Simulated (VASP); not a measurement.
# Ta2C: single point with PBE+D3(BJ)

Slab: Ta2C, a slab with vacuum.

```
Ta C
1.0
     3.22015    0.00000    0.00000
    -1.61007    2.65593    0.00000
     0.00000    0.00000   30.00000
Ta C
2 1
Direct
  0.33756 0.67511 0.53970
  0.66244 0.32489 0.46030
  0.00000 0.00000 0.50000
```

The cell was built by a generator and needn't be a form met in nature.

The cell isn't the ideal one: strain along x +0.050, atoms relaxed.

```json
{
 "Program": "VASP 6.6.1",
 "Task": "single point",
 "Functional": "PBE",
 "Dispersion": "D3(BJ)",
 "Potentials or basis": "VASP PAW PBE potentials, release 64 (Ta_pv, C)",
 "Cutoff": "520 eV",
 "k mesh": "15 × 15 × 1",
 "Occupations": "gaussian, width 0.1 eV",
 "Spin": "no spin polarisation",
 "Dipole correction": "yes",
 "Further INCAR settings": "ALGO = Fast; EDIFF = 1e-07; NBANDS = 20"
}
```

| Property | Result |
| --- | --- |
| Largest force | 0.035 eV/Å |
| Band gap on the k mesh | none (metal or under the smearing width) |
| Dispersion energy per atom | -0.273 eV |

Forces on the atoms (eV/Å):
```
Ta   0.000  0.003  0.035
Ta   0.000 -0.003 -0.035
C    0.000  0.000  0.000
```

Levels at points of the mesh, in eV from the Fermi level:
```csv
k point,band 11,band 12,band 13,band 14,band 15,band 16
"(0.00, 0.00, 0.00)",-1.45,-0.69,-0.45,-0.39,0.31,1.69
```

It took 6 min on 1 thread of AMD EPYC 9R45 (Zen 5), with other jobs on the host, peak memory 0.53 GiB.

Spin-orbit coupling is left out, which matters for the levels of Ta.
